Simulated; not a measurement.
Level of theory: DFT PBE, scalar-relativistic, plane waves, PAW. Settings: cutoff 420 eV, Γ-centred meshes spaced at most about 0.3 Å⁻¹, and about 0.25 Å⁻¹ or finer for metals (2π included), Gaussian smearing. No spin polarisation in the final relaxations.

All energies are static (0 K, no zero-point motion). All come from trial cells, and lower structures may exist.

Question: Which of these relaxed structures of LiHg is the lowest in energy?
A.

Space group P-6m2 (No. 187). a = 3.332 Å, b = 3.332 Å, c = 4.289 Å, α = 90.00°, β = 90.00°, γ = 120.00°
```tsv
atom	site	symmetry	x	y	z
Li	1b	-6m2	0.0000	0.0000	0.5000
Hg	1e	-6m2	0.6667	0.3333	0.0000
```

B.

Space group P-3m1 (No. 164). a = 3.295 Å, b = 3.295 Å, c = 9.379 Å, α = 90.00°, β = 90.00°, γ = 120.00°
```csv
atom,site,symmetry,x,y,z
Li,2d,3m.,0.6667,0.3333,0.6331
Hg,2d,3m.,0.3333,0.6667,0.8551
```

Answer: A. It has space group P-6m2 (No. 187); the next, B, with space group P-3m1 (No. 164), lies 99 meV/atom higher. Counting all near atoms (those within 1.25 times the shortest distance at each site; a plus sign parts nearer from farther groups), the lowest has Li 6+6, Hg 6+6 and the next has Li 3+9, Hg 3+9.

These runs have no spin–orbit coupling, which can matter for Hg. Cells relaxed within their symmetry can be saddle points. The part of the Crystallography Open Database at hand lists LiHg in space group No. 221, which no cell shown has. Some candidate types were left out of the draw beforehand, so a known form may be missing.

Cost: of two of the runs behind this (PBE cell relaxation; inputs of 2 to 4 atoms), the shorter needed 1.8 min of wall time and the longer 2.6 min, on one thread of Arm Neoverse V1. Launch command: `dft run input.yaml --threads 1 --pin off --max-ram 2048MiB --backend cpu --events-out ev --progress --plain --runs-dir out`. The hosts were shared with other jobs. The program was a development build.
